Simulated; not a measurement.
## WO₃ under strain: Coordination and O-17 quadrupole coupling

Cell: a computed structure from the Materials Project (it need not be an observed phase), relaxed with PBE at fixed cell and then changed (x stretched by 2 %).

```cif
data_structure
_symmetry_space_group_name_H-M 'P 1'
_symmetry_Int_Tables_number 1
_cell_length_a 5.3413
_cell_length_b 5.2366
_cell_length_c 7.8992
_cell_angle_alpha 90.000
_cell_angle_beta 90.000
_cell_angle_gamma 90.000
_cell_volume 220.94
loop_
_atom_site_label
_atom_site_type_symbol
_atom_site_fract_x
_atom_site_fract_y
_atom_site_fract_z
_atom_site_occupancy
W1 W 0.00000 0.50000 0.21609 1
W2 W 0.00000 0.50000 0.71609 1
W3 W 0.50000 0.00000 0.28391 1
W4 W 0.50000 0.00000 0.78391 1
O5 O 0.29825 0.29825 0.75000 1
O6 O 0.79825 0.79825 0.25000 1
O7 O 0.29825 0.70175 0.25000 1
O8 O 0.20175 0.20175 0.25000 1
O9 O 0.79825 0.20175 0.75000 1
O10 O 0.70175 0.70175 0.75000 1
O11 O 0.20175 0.79825 0.75000 1
O12 O 0.70175 0.29825 0.25000 1
O13 O 0.00000 0.50000 0.99378 1
O14 O 0.50000 0.00000 0.50622 1
O15 O 0.00000 0.50000 0.49378 1
O16 O 0.50000 0.00000 0.00622 1
```

Atoms are numbered from 1 in the order listed; like atoms form one site, named after its first atom.

Method: Kohn–Sham DFT, PBE, plane waves and PAW (field gradients read without the response of the frozen cores, which leaves them typically 4 to 6 % off), scalar-relativistic, 420 eV cutoff, Γ-centred 4×4×3 k-points, Fermi–Dirac smearing 0.02 eV.

Q(O-17) = -25.58 mb.

Q: Order the O environments from the weakest to the strongest quadrupole coupling.
A. O13: 2 W at 1.76–2.19 Å, angle 180°
B. O5: 2 W at 1.92–1.93 Å, angle 158°

A: A (1.09 MHz, η = 0.30), B (3.14 MHz, η = 0.48).

At O13 and O5 V_zz points along the line of its two bonds (within 11°) in each case. Like point charges on the first shell alone (each adding as 1/d³) would put O13 above O5: the covalent part of each bond and the atoms beyond the first shell count as well.

Without spin–orbit coupling the gradients at and beside W can be off by some per cent, at some sites by more. The atoms aren't relaxed in the changed cell (largest force 0.3 eV/Å).

Run time: the run behind this (16 atoms in its input) took 14 s of wall time on one thread of AMD EPYC 9R14 (Zen 4), with a peak memory of 0.61 GiB. The command was `dft run input.yaml --threads 1 --pin off --max-ram 3072MiB --backend cpu --events-out ev --progress --plain --runs-dir out`. The host was shared with other jobs. The program was a development build.
